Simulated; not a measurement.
# Li2Ca: a short molecular-dynamics run

What does Li2Ca do over 40 steps of 1 fs at constant energy, with velocities drawn for 900 K? The cell is a distorted structure of 6 atoms, taken as it stands, without a relaxation.

Method: DFT PBE, plane waves, PAW, scalar-relativistic, no spin polarisation.

## 1. The starting structure

The cell holds 6 atoms (Ca2Li4): a = 6.314 Å, b = 6.133 Å, c = 6.373 Å, α = 57.15°, β = 58.51°, γ = 58.13°.

Coordinates:

```xyz
6
Lattice="0.0895 4.4966 4.4316 4.3768 0.2315 4.2896 4.5173 4.4951 0.0910" Properties=species:S:1:pos:R:3 pbc="T T T"
Li    5.4061    5.8034    5.5589
Li    5.6369    3.5592    3.5655
Li    3.2634    3.4467    5.6837
Li    3.4496    5.5565    3.3600
Ca    4.2804    0.4122    4.2659
Ca    2.3138    2.3453    2.2428
```

## 2. The run

input.yaml reads:

```yaml
crystal:
  lattice:
    - [0.089463, 4.496618, 4.431623]
    - [4.376758, 0.231508, 4.289578]
    - [4.517256, 4.49507, 0.09101]
  atoms:
    - { symbol: Li, position: [0.659365, 0.601974, 0.60046] }
    - { symbol: Li, position: [0.152836, 0.660471, 0.604893] }
    - { symbol: Li, position: [0.652544, 0.649136, 0.08057] }
    - { symbol: Li, position: [0.611448, 0.138493, 0.617346] }
    - { symbol: Ca, position: [0.029146, 0.964086, 0.012883] }
    - { symbol: Ca, position: [0.251098, 0.257974, 0.257285] }
kpoints:
  mp_grid: { grid: [3, 3, 3] }
magnetization:
  spin_polarized: false
scf:
  occupations: { method: gaussian, width: 0.1 }
hamiltonian:
  pseudopotentials: { kind: paw }
  xc: pbe
basis:
  ecutwfc: 420
md:
  timestep: 1.0
  n_steps: 40
  ensemble: nve
  temperature: 900.0
  initial_velocities: maxwell_boltzmann
  seed: 868297
```

Run with:

```console
dft run input.yaml --threads 2 --pin off --max-ram 2560MiB --backend cpu --events-out ev --progress --plain --runs-dir out
```

Standard output (excerpt; [...] marks lines left out):

```text
Warning: md: disabling space-group detection — thermal motion breaks the input geometry's symmetry, so no spatial operation reduces the k-mesh or symmetrises the density; time reversal is kept, so that k and −k are solved as one point where they differ and the mesh holds both, and exact [...]
Warning: RAYON_NUM_THREADS=2 ignored (pool sized by the plan → 2); use --threads N
[...]
Pseudopotentials: kind: paw
Pseudopotential: Li, paw, valence charge 3, recommended cutoff 420 eV (normal), Li.paw
Pseudopotential: Ca, paw, valence charge 10, recommended cutoff 420 eV (normal), Ca.paw
Functional definition: PBE
[...]
Crystal: 6 atoms, lattice volume = 166.170 Å³
Basis set: ecut = 420 eV, 3243 PW (Γ), exchange–correlation on 90×90×90 points (8 copies of the dense FFT grid, shifted against one another)
Bands: 22, of which v1, the nominal top of the filled ones, is band 16 counted from 1 (15 counted from 0)
Symmetry: 1 space group operations
k-points: 14 of 27 (time reversal used)
[...]
SCF iter   1: F=—  HF=-4452.246211 eV  |F-HF|=—  |Δ(HF+E_count)|=         —  Δρ=1.27e-3  dr2=7.51e-3  ethr=1.77e-3  ⟨swp⟩=8.2  Hψ=1847  notcnv=0
[...]
md step     0: t =     0.00 fs  T =   900.0 K  F+E_penalty+E_count = -4452.24475521 eV  E_kin = 0.581670 eV  conserved = -4451.66308522 eV  (8 SCF iters)
[...]
md step    10: t =    10.00 fs  T =   743.1 K  F+E_penalty+E_count = -4452.14329344 eV  E_kin = 0.480256 eV  conserved = -4451.66303767 eV  (5 SCF iters)
[...]
md step    20: t =    20.00 fs  T =   505.1 K  F+E_penalty+E_count = -4451.98939918 eV  E_kin = 0.326428 eV  conserved = -4451.66297072 eV  (5 SCF iters)
[...]
md step    30: t =    30.00 fs  T =   342.3 K  F+E_penalty+E_count = -4451.88417900 eV  E_kin = 0.221248 eV  conserved = -4451.66293139 eV  (5 SCF iters)
[...]
md step    39: t =    39.00 fs  T =   338.6 K  F+E_penalty+E_count = -4451.88176548 eV  E_kin = 0.218821 eV  conserved = -4451.66294489 eV  (2 SCF iters)
[...]
md step    40: t =    40.00 fs  T =   346.3 K  F+E_penalty+E_count = -4451.88675928 eV  E_kin = 0.223810 eV  conserved = -4451.66294899 eV  (6 SCF iters)
NSCF: frozen V_eff on 14 k-points
[...]
SCF converged after 6 iterations
Free energy (F): -4451.886759 eV
[...]
E sigma→0 (E₀):  -4451.870490 eV
Entropy (-TS):   -0.032539 eV (-5.423 meV/atom)
Fermi energy:    2.952528 eV
[...]
--- Forces (eV/Å), atoms counted from 1 ---
  atom   1  Li     0.12161978     0.37716774     0.04949258
  atom   2  Li    -0.26812463     0.35818991    -0.32472748
  atom   3  Li    -0.28257590    -0.05567374     0.42220279
  atom   4  Li     0.43721384    -0.05846859     0.05152974
  atom   5  Ca     0.31001799    -0.53475683     0.19254656
  atom   6  Ca    -0.31815286    -0.08645895    -0.39104240
[...]
--- Band table (eV; the first three rows and the last of 14) ---
  k-point 0: bands = ["-43.6264", "-43.5586", "-43.5523", "-43.5284", "-39.0467", "-39.0250", "-20.1112", "-20.0376", "-20.0285", "-20.0045", "-19.9978", "-19.9801", "-0.7922", "3.0955", "3.1240", "3.2645", "3.4400", "3.5852", "3.6673", "3.8799", "4.0324", "4.2149"]
[...]
--- MD trajectory: 40 steps, t = 0.0 → 40.0 fs ---
  final state: T = 346.3 K   F+E_penalty+E_count = -4451.88675928 eV   E_kin = 0.223810 eV
  conserved energy: peak-to-peak 1.548e-4 eV (2.581e-5 eV/atom) over 40.0 fs
```

Run time: 1.7 min. Hardware: 2 threads of Arm Neoverse N1, shared host; peak memory 0.47 GiB.

## 3. The trajectory

One step in 3; energies are changes from step 0; msd is the mean square displacement from the start, the centre of mass held:

| time (fs) | T (K) | potential energy change (meV/atom) | total energy change (meV/atom) | msd Li (Å²) | msd Ca (Å²) |
| --- | --- | --- | --- | --- | --- |
| 0.0 | 900 | 0.0 | 0.00 | 0.000 | 0.000 |
| 3.0 | 870 | 3.3 | 0.00 | 0.003 | 0.000 |
| 6.0 | 824 | 8.2 | 0.00 | 0.013 | 0.000 |
| 9.0 | 765 | 14.6 | 0.01 | 0.028 | 0.001 |
| 12.0 | 697 | 21.9 | 0.01 | 0.048 | 0.002 |
| 15.0 | 624 | 29.7 | 0.01 | 0.072 | 0.002 |
| 18.0 | 552 | 37.6 | 0.02 | 0.098 | 0.003 |
| 21.0 | 483 | 44.9 | 0.02 | 0.126 | 0.004 |
| 24.0 | 423 | 51.4 | 0.02 | 0.154 | 0.005 |
| 27.0 | 375 | 56.5 | 0.02 | 0.181 | 0.007 |
| 30.0 | 342 | 60.1 | 0.03 | 0.206 | 0.008 |
| 33.0 | 325 | 61.9 | 0.03 | 0.228 | 0.010 |
| 36.0 | 324 | 62.0 | 0.02 | 0.248 | 0.012 |
| 39.0 | 339 | 60.5 | 0.02 | 0.264 | 0.014 |
| 40.0 | 346 | 59.7 | 0.02 | 0.268 | 0.015 |

time (fs), T (K) and a bar:
```
      0.0        900 ##############################
      2.0        882 #############################
      3.0        870 ############################
      5.0        841 ###########################
      7.0        805 #########################
      9.0        765 #######################
     10.0        743 ######################
     12.0        697 ###################
     14.0        649 #################
     16.0        600 ##############
     17.0        576 #############
     19.0        528 ###########
     21.0        483 ########
     23.0        442 ######
     24.0        423 #####
     26.0        390 ###
     28.0        363 ##
     30.0        342 #
     31.0        335 #
     33.0        325 
     35.0        323 
     37.0        328 
     38.0        332 
     40.0        346 #
```

## 4. Snapshots as a file

Extended XYZ, with forces in eV/Å:

```xyz
6
Lattice="0.089 4.497 4.432 4.377 0.232 4.290 4.517 4.495 0.091" Properties=species:S:1:pos:R:3:forces:R:3 pbc="T T T" time_fs=5.0 T=841 dE=0.0384
Li    5.365    5.733    5.521    0.213    0.152    0.003
Li    5.693    3.512    3.615   -0.135    0.035   -0.355
Li    3.317    3.460    5.594   -0.120    0.112   -0.052
Li    3.373    5.562    3.306   -0.010   -0.007    0.078
Ca    4.278    0.427    4.271    0.428   -0.448    0.380
Ca    2.318    2.348    2.261   -0.376    0.156   -0.053
6
Lattice="0.089 4.497 4.432 4.377 0.232 4.290 4.517 4.495 0.091" Properties=species:S:1:pos:R:3:forces:R:3 pbc="T T T" time_fs=10.0 T=743 dE=0.1015
Li    5.331    5.667    5.484    0.221    0.227    0.010
Li    5.744    3.467    3.653   -0.164    0.089   -0.449
Li    3.365    3.477    5.502   -0.204    0.083    0.058
Li    3.296    5.568    3.255    0.079   -0.004    0.070
Ca    4.277    0.439    4.278    0.440   -0.513    0.372
Ca    2.320    2.351    2.278   -0.371    0.117   -0.061
6
Lattice="0.089 4.497 4.432 4.377 0.232 4.290 4.517 4.495 0.091" Properties=species:S:1:pos:R:3:forces:R:3 pbc="T T T" time_fs=15.0 T=624 dE=0.1782
Li    5.305    5.610    5.447    0.222    0.299    0.016
Li    5.790    3.424    3.674   -0.184    0.145   -0.512
Li    3.407    3.497    5.412   -0.276    0.048    0.163
Li    3.222    5.573    3.206    0.164   -0.002    0.056
Ca    4.280    0.448    4.288    0.439   -0.564    0.360
Ca    2.320    2.354    2.295   -0.366    0.075   -0.081
6
Lattice="0.089 4.497 4.432 4.377 0.232 4.290 4.517 4.495 0.091" Properties=species:S:1:pos:R:3:forces:R:3 pbc="T T T" time_fs=20.0 T=505 dE=0.2554
Li    5.286    5.563    5.410    0.218    0.362    0.020
Li    5.829    3.386    3.679   -0.198    0.202   -0.539
Li    3.440    3.519    5.328   -0.331    0.010    0.254
Li    3.153    5.578    3.160    0.245   -0.007    0.040
Ca    4.285    0.454    4.300    0.427   -0.600    0.344
Ca    2.318    2.359    2.312   -0.361    0.033   -0.118
6
Lattice="0.089 4.497 4.432 4.377 0.232 4.290 4.517 4.495 0.091" Properties=species:S:1:pos:R:3:forces:R:3 pbc="T T T" time_fs=25.0 T=406 dE=0.3196
Li    5.275    5.528    5.374    0.208    0.406    0.026
Li    5.862    3.356    3.664   -0.213    0.257   -0.527
Li    3.461    3.541    5.252   -0.363   -0.023    0.324
Li    3.093    5.583    3.114    0.317   -0.019    0.026
Ca    4.292    0.456    4.313    0.406   -0.615    0.323
Ca    2.313    2.363    2.327   -0.357   -0.006   -0.172
6
Lattice="0.089 4.497 4.432 4.377 0.232 4.290 4.517 4.495 0.091" Properties=species:S:1:pos:R:3:forces:R:3 pbc="T T T" time_fs=30.0 T=342 dE=0.3606
Li    5.272    5.507    5.339    0.190    0.425    0.033
Li    5.887    3.334    3.631   -0.230    0.306   -0.481
Li    3.469    3.562    5.188   -0.365   -0.046    0.375
Li    3.044    5.587    3.070    0.376   -0.036    0.020
Ca    4.302    0.455    4.329    0.380   -0.610    0.293
Ca    2.307    2.368    2.342   -0.350   -0.039   -0.240
6
Lattice="0.089 4.497 4.432 4.377 0.232 4.290 4.517 4.495 0.091" Properties=species:S:1:pos:R:3:forces:R:3 pbc="T T T" time_fs=35.0 T=323 dE=0.3731
Li    5.275    5.501    5.306    0.161    0.415    0.041
Li    5.904    3.323    3.582   -0.251    0.343   -0.410
Li    3.465    3.582    5.137   -0.337   -0.057    0.407
Li    3.008    5.590    3.026    0.417   -0.051    0.027
Ca    4.315    0.450    4.347    0.348   -0.582    0.251
Ca    2.298    2.372    2.356   -0.338   -0.067   -0.315
6
Lattice="0.089 4.497 4.432 4.377 0.232 4.290 4.517 4.495 0.091" Properties=species:S:1:pos:R:3:forces:R:3 pbc="T T T" time_fs=40.0 T=346 dE=0.3580
Li    5.283    5.510    5.273    0.122    0.377    0.049
Li    5.912    3.324    3.518   -0.268    0.358   -0.325
Li    3.449    3.599    5.100   -0.283   -0.056    0.422
Li    2.986    5.592    2.983    0.437   -0.058    0.052
Ca    4.329    0.441    4.366    0.310   -0.535    0.193
Ca    2.287    2.376    2.367   -0.318   -0.086   -0.391
```

## 5. What came out

| quantity | value |
| --- | --- |
| length | 40 steps of 1 fs |
| temperature, first and last step | 900 and 346 K |
| temperature, second half | mean 374 K, from 323 to 505 K |
| potential energy, second half | +57 meV/atom from the start |
| largest change of the total energy | 0.03 meV/atom |
| mean square displacement, second half | Li 0.201, Ca 0.009 Å² |

**Reading.** The temperature starts at 900 K and averages 374 K in the second half, where it ranges from 323 to 505 K. The total energy strays from its start by at most 0.03 meV/atom, under 0.1 % of the mean kinetic energy, which is good for a step of 1 fs. The farthest move is 0.63 Å, against a mean nearest distance of 3.0 Å at the start: no atom has changed site so far. A run of 40 fs with 6 atoms shows the motion but fixes no equilibrium value.
